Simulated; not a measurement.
The system is HfC.

```
CELL_PARAMETERS angstrom
2.43943 0.00000 0.00000
0.00000 4.69500 0.00000
0.00000 0.00000 2.56227
ATOMIC_POSITIONS crystal
Hf 0.00000 0.00000 0.00000
C 0.00000 0.50000 0.75000
```

The cell was built by a generator and needn't be a form met in nature.

```yaml
Program: an electronic-structure code
Task: relaxation of cell and atoms
Functional: HSE06
Potentials_or_basis: built-in PAW
Cutoff: "420 eV (not typed: the program's choice for these potentials)"
k_mesh: 6 × 3 × 5
Occupations: fermi-dirac, width 0.05 eV
Spin: no spin polarisation
```

At the start: volume 14.67 Å³/atom.

**Question.** How do energy, volume and symmetry change on relaxing?

**Answer.** It ends after 39 steps and the volume is 21.07 Å³/atom (+43.6 %); space group P4/mmm (No. 123, to 0.05 Å).

The path:
```
step  energy change (eV)  largest force (eV/Å)  volume (Å³)
   1              0.0000                0.0051        29.35
   2             -0.9826                0.3823        29.88
   3             -1.6650                0.7006        29.80
   4             -2.3659                0.8561        29.54
   5             -3.0567                0.8975        29.11
   6             -3.7697                0.6150        28.76
   7             -4.3066                0.0262        28.36
   8             -4.4852                0.0361        29.70
   9             -4.5256                0.0834        29.64
  10             -4.5402                0.0063        31.00
  11             -4.5454                0.0034        30.36
  12             -4.5456                0.0054        30.47
  13             -4.5456                0.0057        30.47
  14             -4.5456                0.0068        30.47
  15             -4.5457                0.0007        30.48
  16             -4.6769                0.0032        30.48
  17             -4.7185                0.0749        31.71
  18             -4.7337                0.0221        32.49
  19             -4.7477                0.0003        32.83
  20             -4.7617                0.0074        33.67
  21             -4.8041                0.0379        34.27
  22             -4.8220                0.0758        35.13
  23             -4.8213                0.0282        36.17
  24             -4.8255                0.0003        35.92
  25             -4.8256                0.0000        35.88
  26             -4.8584                0.0001        35.88
  27             -4.8707                0.0010        36.70
  28             -4.8962                0.0029        37.66
  29             -4.9148                0.0059        38.71
  30             -4.9218                0.0034        39.96
  31             -4.9221                0.0002        40.50
  32             -4.9219                0.0000        40.67
  33             -4.9362                0.0000        40.67
  34             -4.9378                0.0005        41.19
  35             -4.9382                0.0009        42.01
  36             -4.9382                0.0001        42.06
  37             -4.9396                0.0001        42.06
  38             -4.9395                0.0000        42.15
  39             -4.9396                0.0000        42.15
```

Final structure:
```yaml
crystal:
  lattice:
    - [4.31346, 0.00000, 0.00000]
    - [0.00000, 3.14523, 0.00000]
    - [0.00000, 0.00000, 3.10657]
  atoms:
    - { symbol: Hf, position: [0.00000, 0.00000, 0.12500] }
    - { symbol: C, position: [0.00000, 0.50000, 0.62500] }
```

Caveat: the k mesh is coarse (spacing up to 0.49 Å⁻¹), so the values aren't converged, least of all with exact exchange; the volume moved by over 15 %; the plane-wave basis is chosen anew once the cell has moved, so the energies of steps on either side of that aren't comparable; this functional lacks dispersion, which binds the layers, so the pressure and a relaxed spacing across them are unreliable, and here the layers came unbound; the PAW data sets come from PBE, with cores solved anew for the run's functional, which leaves a small shift of forces and pressure.
